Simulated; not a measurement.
Computed with DFT PBE, scalar-relativistic, plane waves, PAW. All cells share a 420 eV cutoff and Γ-centred k meshes spaced at most about 0.3 Å⁻¹ (about 0.25 or finer for metals, 2π included). No spin polarisation.

These are static total energies at zero pressure.

Task: Order these relaxed structures of Nb₂Sn₂S by energy, lowest first, with the energy over the lowest of them.
A.

Space group P6/mmm (No. 191). a = 4.508 Å, b = 4.508 Å, c = 8.534 Å, α = 90.00°, β = 90.00°, γ = 120.00°
| atom | site | symmetry | x | y | z |
| --- | --- | --- | --- | --- | --- |
| Nb | 2c | -6m2 | 0.3333 | 0.6667 | 0.0000 |
| Sn | 2e | 6mm | 0.0000 | 0.0000 | 0.3029 |
| S | 1a | 6/mmm | 0.0000 | 0.0000 | 0.0000 |

B.

Space group I4/mmm (No. 139). a = 3.934 Å, b = 3.934 Å, c = 13.918 Å, α = 90.00°, β = 90.00°, γ = 90.00°
```tsv
atom	site	symmetry	x	y	z
Nb	4e	4mm	0.0000	0.0000	0.4067
Sn	4d	-4m2	0.0000	0.5000	0.2500
S	2a	4/mmm	0.0000	0.0000	0.0000
```

C.

Space group P4/mmm (No. 123). a = 3.703 Å, b = 3.703 Å, c = 8.136 Å, α = 90.00°, β = 90.00°, γ = 90.00°
```tsv
atom	site	symmetry	x	y	z
Nb	2e	mmm.	0.0000	0.5000	0.5000
Sn	2h	4mm	0.5000	0.5000	0.1987
S	1a	4/mmm	0.0000	0.0000	0.0000
```

Result: B (0 meV/atom), C (61 meV/atom), A (287 meV/atom). Counting Nb or Sn atoms around S (for each partner element, those within 1.25 times its shortest distance or 1.15 times the sum of covalent radii, where it is the nearest in units of that sum or under 1.3; the shortest distance is added where it exceeds 1.18 times the sum of covalent radii): B has S 8; C has S 8 from 3.1 Å; A has S 8. All come from invented guesses. The lowest form computed isn't among them: it has space group P-3m1 (No. 164), 21.1 Å³/atom and lies 0.63 eV/atom below the best shown. Even the lowest of the cells shown lies +0.38 eV/atom against the elements.

Cells relaxed within their symmetry can be saddle points. Some candidate types were left out of the draw beforehand, so a known form may be missing.
